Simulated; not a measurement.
Method: DFT PBE, scalar-relativistic, plane waves, PAW. Plane waves to 420 eV, an 8×8×2 mesh through Γ for the 12-atom cell and 0.02 eV Gaussian smearing; no spin polarisation.

The zero of energy is the elements' standard structures at the same level; no fitted shifts are applied.

Problem. Suggest a trial structure for a tetragonal semiconductor made of Be, Se and Zn, with a gap near 1.4 eV, a formation energy near −0.71 eV/atom and about 22 Å³ per atom, in a cell of 12 atoms. Its symmetry should be P-4m2 (No. 115).

Solution. BeZn₅Se₆, space group P-4m2 (No. 115). Be has 4 Se at 2.31 Å; Zn on a site of symmetry 2mm has 4 Se at 2.47–2.48 Å; Zn on a second site of symmetry 2mm has 4 Se at 2.47 Å; Se on its first site is surrounded by 4 Zn at 2.47 Å; 3 more sites not described.

```cif
data_structure
_symmetry_space_group_name_H-M 'P-4m2'
_symmetry_Int_Tables_number 115
_cell_length_a 3.9774
_cell_length_b 3.9774
_cell_length_c 17.0262
_cell_angle_alpha 90.000
_cell_angle_beta 90.000
_cell_angle_gamma 90.000
_cell_volume 269.36
loop_
_atom_site_label
_atom_site_type_symbol
_atom_site_symmetry_multiplicity
_atom_site_Wyckoff_symbol
_atom_site_fract_x
_atom_site_fract_y
_atom_site_fract_z
_atom_site_occupancy
Be1 Be 1 c 0.50000 0.50000 0.50000 1
Zn1 Zn 2 e 0.00000 0.00000 0.65624 1
Zn2 Zn 2 f 0.50000 0.50000 0.82809 1
Zn3 Zn 1 a 0.00000 0.00000 0.00000 1
Se1 Se 2 g 0.50000 0.00000 0.74215 1
Se2 Se 2 g 0.00000 0.50000 0.91404 1
Se3 Se 2 g 0.50000 0.00000 0.43042 1
```

| Quantity | Value |
| --- | --- |
| Volume per atom | 22.45 Å³ |
| Density | 4.99 g/cm³ |
| Energy over the elements | −0.709 eV/atom |
| Gap on the 8×8×2 mesh of the 12-atom cell | 1.45 eV |

It was reached by relaxing an invented guess, and it needn't be the stable form of this composition. The answer needn't be unique; the calculation gave this one.

Kohn–Sham gaps at this level usually fall short of measured ones. The reference form of Se is held partly by dispersion forces, which this level lacks. Symmetry constrained the relaxation, so the result can be a saddle point.

Wall-clock times with 12 atoms in the input, where recorded: PBE single point, 31 s; PBE cell relaxation (2 runs), 3.1 to 10 min each. They ran on one thread of Intel Xeon at 2.5 GHz (Skylake/Cascade Lake). Launch command: `dft run input.yaml --threads 1 --pin off --max-ram 2560MiB --backend cpu --events-out ev --progress --plain --runs-dir out`. The times give a sense of scale, and aren't a controlled comparison. The hosts were shared, so the times are rough. The program was a development build.
